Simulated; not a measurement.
Rb₂Te in the antifluorite structure, relaxed with r2SCAN: 5 runs in a plane-wave code, each a calculation of independent-particle optics. It is cubic, Fm-3m (No. 225); conventional cell a = 8.552 Å, 52.13 Å³ an atom. Te has 8 Rb at 3.70 Å; Rb has 4 Te at 3.70 Å. Calculated for a static, non-magnetic cell.

```
Te Rb
1.0
     0.00000    4.27617    4.27617
     4.27617    0.00000    4.27617
     4.27617    4.27617    0.00000
Te Rb
1 2
Direct
  0.00000 0.00000 0.00000
  0.25000 0.25000 0.25000
  0.75000 0.75000 0.75000
```

On meshes this coarse, single peaks can be features of the mesh. No local fields, no excitons; the zone sum runs over the cells of the mesh, and ε∞ includes the bands left out of the spectrum. Up to four peaks are listed, those above 15 % of the tallest and inside the complete range; the four can differ from row to row. Rows marked drawn have settings drawn at random (some not listed).

| functional | k mesh | broadening (eV) | scissors (eV) | range (eV) | settings | direct gap on the mesh before scissors (eV) | ε∞ xx | ε∞ yy | ε∞ zz | complete up to (eV) | tallest peaks of mean ε₂ (eV) |
| --- | --- | --- | --- | --- | --- | --- | --- | --- | --- | --- | --- |
| PBE | 4×4×4 | 0.1 | 0.00 | 0–14 | chosen | 2.12 | 4.00 | 4.00 | 4.00 | 14.0 | 3.75 4.30 4.75 6.80 |
| r2SCAN | 4×4×4 | 0.1 | 0.00 | 0–14 | chosen | 2.49 | 3.61 | 3.61 | 3.61 | 14.0 | 3.90 4.80 5.10 7.35 |
| PBE | 4×4×4 | 0.1 | 0.74 (to HSE06) | 0–14 | chosen | 2.12 | 3.61 | 3.61 | 3.61 | 14.0 | 4.50 5.05 5.50 7.55 |
| PBEsol | 2×2×2 | 0.15 | 2.50 | 2–15 | drawn | 2.02 | 3.10 | 3.10 | 3.10 | 15.0 | 6.80 9.30 |
| r2SCAN | 4×4×4 | 0.4 | 0.00 | 0.5–30 | drawn | 2.49 | 3.67 | 3.67 | 3.67 | 30.0 | 5.10 7.30 16.20 18.00 |

The fundamental gap is indirect (1.91 eV with PBE on 4×4×4); the table holds the direct one.

Spin-orbit coupling is left out, which matters wherever the heavy atoms make up the band edges.

Time and hardware: 5 timed runs behind this (inputs of 3 atoms) took 3.7 to 17 s of wall time each (median 6 s), on 4 threads of Arm Neoverse V2. Launch command: `dft run input.yaml --threads 4 --pin off --max-ram 3686MiB --backend cpu --events-out ev --progress --plain --runs-dir out`. The hosts were shared with other jobs. The program was a development build.
